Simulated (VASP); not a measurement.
# Mg2Si in VASP: relaxation of the atoms with PBE

Aim: the relaxation of the atoms of Mg2Si with PBE.

Program: VASP 6.6.1. These are calculated values, not measurements. Logs are shortened: lines on timing, memory, paths and dates and some standing lists are left out, and cuts for length are marked.

## Step 1: The structure

The cell holds a slab with vacuum, 9 atoms: a = 4.476 Å, b = 4.476 Å, c = 23.137 Å, α = 90.00°, β = 90.00°, γ = 120.00°.

The cell was built by a generator and needn't be a form met in nature.

## Step 2: Relaxation of the atoms, PBE

INCAR reads:

```
PREC = Accurate ; ENCUT = 520
EDIFF = 1E-6 ; ISMEAR = 0
SIGMA = 0.03 ; LREAL = False
LASPH = True ; NELM = 120
ALGO = Fast ; ISIF = 2
LWAVE = False ; LCHARG = False
LDIPOL = True ; IDIPOL = 3
DIPOL = 0.5 0.5 0.500 ; GGA = PE
IBRION = 2 ; NSW = 90
EDIFFG = -0.01 ; KPAR = 2
```

KPOINTS reads:

```
regular mesh
0
Gamma
  7 7 1
```

POSCAR reads:

```
Mg2Si
1.0
    4.4759859000      0.0000000000      0.0000000000
   -2.2379930000      3.8763175000      0.0000000000
    0.0000000000      0.0000000000     23.1365000000
Mg Si
6 3
Direct
    0.0000000000      0.0000000000      0.3025522400
    0.3333330000      0.6666670000      0.3815313500
    0.6666670000      0.3333330000      0.4605104500
    0.0000000000      0.0000000000      0.5394895500
    0.3333330000      0.6666670000      0.6184686500
    0.6666670000      0.3333330000      0.6974477600
    0.6666670000      0.3333330000      0.3420396300
    0.3333330000      0.6666670000      0.5000021600
    0.0000000000      0.0000000000      0.6579603700
```

Potentials or basis: VASP PAW PBE potentials, release 64 (Mg, Si).

The run is started by

```sh
cat potpaw_PBE.64/Mg/POTCAR potpaw_PBE.64/Si/POTCAR > POTCAR
mpirun -np 2 vasp_std > vasp.out
```

OUTCAR:

```text
PREC = Accurate
   ENCUT = 520
   EDIFF = 1E-6
   ISMEAR = 0
   LREAL = False
   LASPH = True
   NELM = 120
   ISIF = 2
   GGA = PE
   IBRION = 2
   NSW = 90
   EDIFFG = -0.01

 ion  position               nearest neighbor table
   1  0.000  0.000  0.303-   7 2.74   7 2.74   7 2.74   2 3.16   2 3.16   2 3.16
   2  0.333  0.667  0.382-   7 2.74   7 2.74   7 2.74   8 2.74   3 3.16   3 3.16   1 3.16   1 3.16
                             1 3.16   3 3.16
   3  0.667  0.333  0.461-   8 2.74   8 2.74   8 2.74   7 2.74   2 3.16   2 3.16   4 3.16   4 3.16
                             4 3.16   2 3.16
   4  0.000  0.000  0.539-   8 2.74   8 2.74   8 2.74   9 2.74   5 3.16   3 3.16   5 3.16   3 3.16
                             5 3.16   3 3.16
   5  0.333  0.667  0.618-   8 2.74   9 2.74   9 2.74   9 2.74   4 3.16   6 3.16   6 3.16   4 3.16
                             4 3.16   6 3.16
   6  0.667  0.333  0.697-   9 2.74   9 2.74   9 2.74   5 3.16   5 3.16   5 3.16
   7  0.667  0.333  0.342-   1 2.74   1 2.74   1 2.74   2 2.74   2 2.74   2 2.74   3 2.74
   8  0.333  0.667  0.500-   5 2.74   4 2.74   4 2.74   4 2.74   3 2.74   3 2.74   3 2.74   2 2.74

   9  0.000  0.000  0.658-   6 2.74   6 2.74   6 2.74   5 2.74   5 2.74   5 2.74   4 2.74

  LATTYP: Found a hexagonal cell.
 ALAT       =     4.4759859000
 C/A-ratio  =     5.1690287943

  Lattice vectors:

 A1 = (   4.4759859000,   0.0000000000,   0.0000000000)
 A2 = (  -2.2379930000,   3.8763175000,   0.0000000000)
 A3 = (   0.0000000000,   0.0000000000,  23.1365000000)

Analysis of symmetry for initial positions (statically):
=====================================================================
 Subroutine PRICEL returns:
 Original cell was already a primitive cell.

 Routine SETGRP: Setting up the symmetry group for a
 hexagonal supercell.

 Subroutine GETGRP returns: Found 12 space group operations
 (whereof  6 operations were pure point group operations)
 out of a pool of 24 trial point group operations.

The static configuration has the point symmetry C_3v.
 The point group associated with its full space group is D_3d.

Analysis of symmetry for dynamics (positions and initial velocities):
=====================================================================
 Subroutine PRICEL returns:
 Original cell was already a primitive cell.

 Routine SETGRP: Setting up the symmetry group for a
 hexagonal supercell.

 Subroutine GETGRP returns: Found 12 space group operations
 (whereof  6 operations were pure point group operations)
 out of a pool of 24 trial point group operations.

The dynamic configuration has the point symmetry C_3v.
 The point group associated with its full space group is D_3d.

 Subroutine INISYM returns: Found 12 space group operations
 (whereof  6 operations are pure point group operations),
 and found     1 'primitive' translations

----------------------------------------------------------------------------------------

                                     Primitive cell

  volume of cell :     401.4262

  direct lattice vectors                    reciprocal lattice vectors
     4.475985900  0.000000000  0.000000000     0.223414466  0.128988405  0.000000000
    -2.237993000  3.876317500  0.000000000     0.000000000  0.257976804  0.000000000
     0.000000000  0.000000000 23.136500000     0.000000000  0.000000000  0.043221749

  length of vectors
     4.475985900  4.475985928 23.136500000     0.257976806  0.257976804  0.043221749

  position of ions in fractional coordinates (direct lattice)
     0.000000000  0.000000000  0.302552240
     0.333333000  0.666667000  0.381531350
     0.666667000  0.333333000  0.460510450
     0.000000000  0.000000000  0.539489550
     0.333333000  0.666667000  0.618468650
     0.666667000  0.333333000  0.697447760
     0.666667000  0.333333000  0.342039630
     0.333333000  0.666667000  0.500002160
     0.000000000  0.000000000  0.657960370

  ion indices of the primitive-cell ions
   primitive index   ion index
                 1           1
                 2           2
                 3           3
                 4           4
                 5           5
                 6           6
                 7           7
                 8           8
                 9           9

----------------------------------------------------------------------------------------

 KPOINTS: regular mesh

Automatic generation of k-mesh.
 Grid dimensions read from file:
 generate k-points for:    7    7    1

 Generating k-lattice:

  Cartesian coordinates                     Fractional coordinates (reciprocal lattice)
     0.031916352  0.018426915  0.000000000     0.142857143 -0.000000000  0.000000000
     0.000000000  0.036853829  0.000000000     0.000000000  0.142857143  0.000000000
     0.000000000  0.000000000  0.043221749     0.000000000  0.000000000  1.000000000

  Length of vectors
     0.036853829  0.036853829  0.043221749

  Shift w.r.t. Gamma in fractional coordinates (k-lattice)
     0.000000000  0.000000000  0.000000000

 Subroutine IBZKPT returns following result:
 ===========================================

 Found      8 irreducible k-points:

 Following reciprocal coordinates:
            Coordinates               Weight
  0.000000  0.000000  0.000000      1.000000
  0.142857  0.000000  0.000000      6.000000
  0.285714  0.000000  0.000000      6.000000
  0.428571  0.000000  0.000000      6.000000
  0.142857  0.142857  0.000000      6.000000
  0.285714  0.142857  0.000000     12.000000
  0.428571  0.142857  0.000000      6.000000
  0.285714  0.285714  0.000000      6.000000
   k-points           NKPTS =      8   k-points in BZ     NKDIM =      8   number of bands    NBANDS=     17
   number of dos      NEDOS =    301   number of ions     NIONS =      9
   total plane-waves  NPLWV = 233280
   dimension x,y,z NGX =    36 NGY =   36 NGZ =  180
   dimension x,y,z NGXF=    72 NGYF=   72 NGZF=  360
   ions per type =               6   3
   NGX,Y,Z   is equivalent  to a cutoff of  13.37, 13.37, 12.93 a.u.
   NGXF,Y,Z  is equivalent  to a cutoff of  26.74, 26.74, 25.87 a.u.
 SYSTEM =  unknown system
   PREC   = accura    normal or accurate (medium, high low for compatibility)
   ISTART =      0    job   : 0-new  1-cont  2-samecut
   ICHARG =      2    charge: 1-file 2-atom 10-const
   ISPIN  =      1    spin polarized calculation?
   LNONCOLLINEAR =      F non collinear calculations
   LSORBIT =      F    spin-orbit coupling
   LASPH  =      T    aspherical Exc in radial PAW
   ENCUT  =  520.0 eV  38.22 Ry    6.18 a.u.   8.32  8.32 43.02*2*pi/ulx,y,z
   NELM   =    120;   NELMIN=  2; NELMDL= -5     # of ELM steps
   EDIFF  = 0.1E-05   stopping-criterion for ELM
   LREAL  =      F    real-space projection
   EDIFFG = -.1E-01   stopping-criterion for IOM
   NSW    =     90    number of steps for IOM
   IBRION =      2    ionic relax: 0-MD 1-quasi-New 2-CG
   NFREE  =      1    steps in history (QN), initial steepest desc. (CG)
   ISIF   =      2    stress and relaxation
   ISYM   =      2    0-nonsym 1-usesym 2-fastsym
   POTIM  = 0.5000    time-step for ionic-motion
   TEBEG  =    0.0;   TEEND  =   0.0 temperature during run
   PSTRESS=    0.0 pullay stress
   NELECT =      24.0000    total number of electrons
   NUPDOWN=      -1.0000    fix difference up-down
   EMIN   =  10.00;   EMAX   =-10.00  energy-range for DOS
   EFERMI =   0.00;   METHOD = LEGACY
   ISMEAR =     0;   SIGMA  =   0.03  broadening in eV -4-tet -1-fermi 0-gaus
   EFERMI_NEDOS =   21; number of points for ismear=-14 and -15
   IALGO  =     68    algorithm
   IMIX   =      4    mixing-type and parameters
     AMIX     =   0.40;   BMIX     =  1.00
     AMIX_MAG =   1.60;   BMIX_MAG =  1.00
  volume/ion in A,a.u.               =      44.60       301.00
  Fermi-wavevector in a.u.,A,eV,Ry     =   0.640143  1.209694  5.575429  0.409782
  Thomas-Fermi vector in A             =   1.706052
   LORBIT       =      0    0 simple, 1 ext, 2 COOP (PROOUT), +10 PAW based schemes
   GGA     = PE    functional components
   LHFCALC =     F    Hartree Fock is set to
   AEXX    =    0.0000 exact exchange contribution
   IVDW    =     0    specifies the selected vdW correction
   LEPSILON=     F    determine dielectric tensor
   LRPA    =     F    only Hartree local field effects (RPA)
 conjugate gradient relaxation of ions
 non-spin polarized calculation
 RMM-DIIS sequential band-by-band and
 Gauss-broadening in eV      SIGMA  =   0.03
  energy-cutoff  :      520.00
  volume of cell :      401.43
 maximum number of plane-waves:     10843
 NGX is ok and might be reduce to    36
   NGX = 17   NGY = 17   NGZ = 87

--------------------------------------- Ionic step        1  -------------------------------------------

 number of electron      23.9999999 magnetization

 Free energy of the ion-electron system (eV)
  ---------------------------------------------------
  ext. energy  EPLUGINS =         0.00000000
  ---------------------------------------------------
  free energy    TOTEN  =       -25.31337848 eV

  energy without entropy =      -25.31337848  energy(sigma->0) =      -25.31337848

------------------------ aborting loop because EDIFF is reached ----------------------------------------

  FORCE on cell =-STRESS in cart. coord.  units (eV):
  Direction    XX          YY          ZZ          XY          YZ          ZX
  --------------------------------------------------------------------------------------
  -------------------------------------------------------------------------------------
  Total       -1.2006784     -1.2006784     -0.3149784      0.0000000      0.0000000     -0.0000000
  in kB       -4.7921629     -4.7921629     -1.2571459      0.0000001      0.0000000     -0.0000000
  external PRESSURE =      -3.6138239 kB  Pullay stress =       0.0000000 kB
[... 110 lines left out ...]
  FREE ENERGIE OF THE ION-ELECTRON SYSTEM (eV)
  ---------------------------------------------------
  free  energy   TOTEN  =       -25.4262863371 eV

  energy  without entropy=      -25.4262863371  energy(sigma->0) =      -25.42628634

[... ionic steps 4 to 8 ...]

--------------------------------------- Ionic step        9  -------------------------------------------

 number of electron      24.0000000 magnetization

------------------------ aborting loop because EDIFF is reached ----------------------------------------

  FORCE on cell =-STRESS in cart. coord.  units (eV):
  Direction    XX          YY          ZZ          XY          YZ          ZX
  --------------------------------------------------------------------------------------
  -------------------------------------------------------------------------------------
  Total       -0.4265686     -0.4265686     -0.3628119      0.0000000      0.0000000      0.0000000
  in kB       -1.7025261     -1.7025261     -1.4480593      0.0000000      0.0000000      0.0000000
  external PRESSURE =      -1.6177038 kB  Pullay stress =       0.0000000 kB
[... 71 lines left out ...]
  energy  without entropy=      -25.4371401787  energy(sigma->0) =      -25.43714018

--------------------------------------- Ionic step       11  -------------------------------------------

 number of electron      23.9999999 magnetization

 dipolmoment           0.000000      0.000000     -0.000212 electrons x Angstroem

 Free energy of the ion-electron system (eV)
  ---------------------------------------------------
  ext. energy  EPLUGINS =         0.00000000
  ---------------------------------------------------
  free energy    TOTEN  =       -25.43751000 eV

  energy without entropy =      -25.43751000  energy(sigma->0) =      -25.43751000

 E-fermi :   0.1287     XC(G=0):  -4.8260

 val. band max:       -0.0084684468   @ k =   0.0000   0.0000   0.0000
 cond. band min:       0.6163220703   @ k =   0.4286   0.0000   0.0000
 fundamental gap:      0.6247905171
 Fermi energy:         0.1286760737

 k-point     1 :       0.0000    0.0000    0.0000
  band No.  band energies     occupation
      1      -8.8370      2.00000
      2      -8.3768      2.00000
      3      -7.8291      2.00000
      4      -4.0089      2.00000
      5      -2.5079      2.00000
      6      -1.0168      2.00000
[... 9 lines left out ...]
     16       2.1372      0.00000
     17       2.3812      0.00000
[... 125 lines left out ...]
      3      -6.9725      2.00000
      4      -3.9729      2.00000
      5      -3.8389      2.00000
      6      -3.6188      2.00000
[... 9 lines left out ...]
     16       2.3976      0.00000
     17       3.3629      0.00000

------------------------ aborting loop because EDIFF is reached ----------------------------------------

 vacuum level on the upper side and lower side of the slab       (xc-potential included)        -0.007        -0.005

  FORCE on cell =-STRESS in cart. coord.  units (eV):
  Direction    XX          YY          ZZ          XY          YZ          ZX
  --------------------------------------------------------------------------------------
  -------------------------------------------------------------------------------------
  Total       -0.3275718     -0.3275718     -0.0668397      0.0000000      0.0000000     -0.0000000
  in kB       -1.3074086     -1.3074086     -0.2667714      0.0000000      0.0000000     -0.0000000
  external PRESSURE =      -0.9605296 kB  Pullay stress =       0.0000000 kB

 VOLUME and BASIS-vectors are now :
 -----------------------------------------------------------------------------
  energy-cutoff  :      520.00
  volume of cell :      401.43
      direct lattice vectors                 reciprocal lattice vectors
     4.475985900  0.000000000  0.000000000     0.223414466  0.128988405  0.000000000
    -2.237993000  3.876317500  0.000000000     0.000000000  0.257976804  0.000000000
     0.000000000  0.000000000 23.136500000     0.000000000  0.000000000  0.043221749
[... 15 lines left out ...]
  FREE ENERGIE OF THE ION-ELECTRON SYSTEM (eV)
  ---------------------------------------------------
  free  energy   TOTEN  =       -25.4375100010 eV

  energy  without entropy=      -25.4375100010  energy(sigma->0) =      -25.43751000

 reached required accuracy - stopping structural energy minimisation

 vacuum level on the upper side and lower side of the slab         3.275         3.277
```

Run time: 4.2 min. Hardware: 2 MPI ranks of AMD EPYC 9R45 (Zen 5), shared host; peak memory 0.56 GiB.

What came out:

| Quantity | Value |
| --- | --- |
| Free energy | -25.4375 eV |
| Energy gained by relaxing | 13.8 meV/atom |
| Ionic steps | 11 |
| Largest force after relaxing | 0.006 eV/Å |
| Band gap on the k mesh | 0.62 eV, indirect (least direct gap 1.30 eV) |

Forces on the atoms (eV/Å):
```
Mg   0.000  0.000  0.003
Mg   0.000  0.000 -0.003
Mg   0.000  0.000 -0.001
Mg   0.000  0.000  0.001
Mg   0.000  0.000  0.003
Mg   0.000  0.000 -0.003
Si   0.000  0.000  0.006
Si   0.000  0.000  0.000
Si   0.000  0.000 -0.006
```

Step by step:
| step | energy change (eV) | largest force (eV/Å) | pressure (GPa) |
| --- | --- | --- | --- |
| 1 | 0.0000 | 0.5454 | -0.36 |
| 2 | -0.0490 | 0.4126 | -0.35 |
| 3 | -0.1129 | 0.1867 | -0.27 |
| 4 | -0.1133 | 0.1962 | -0.26 |
| 5 | -0.1192 | 0.1020 | -0.24 |
| 6 | -0.1218 | 0.0534 | -0.21 |
| 7 | -0.1225 | 0.0327 | -0.20 |
| 8 | -0.1231 | 0.0253 | -0.17 |
| 9 | -0.1232 | 0.0291 | -0.16 |
| 10 | -0.1238 | 0.0195 | -0.13 |
| 11 | -0.1241 | 0.0064 | -0.10 |

Final structure:
```
CELL_PARAMETERS angstrom
4.47599 0.00000 0.00000
-2.23799 3.87632 0.00000
0.00000 0.00000 23.13650
ATOMIC_POSITIONS crystal
Mg 0.00000 0.00000 0.30916
Mg 0.33333 0.66667 0.38171
Mg 0.66667 0.33333 0.45946
Mg 0.00000 0.00000 0.54054
Mg 0.33333 0.66667 0.61829
Mg 0.66667 0.33333 0.69084
Si 0.66667 0.33333 0.33825
Si 0.33333 0.66667 0.50000
Si 0.00000 0.00000 0.66175
```
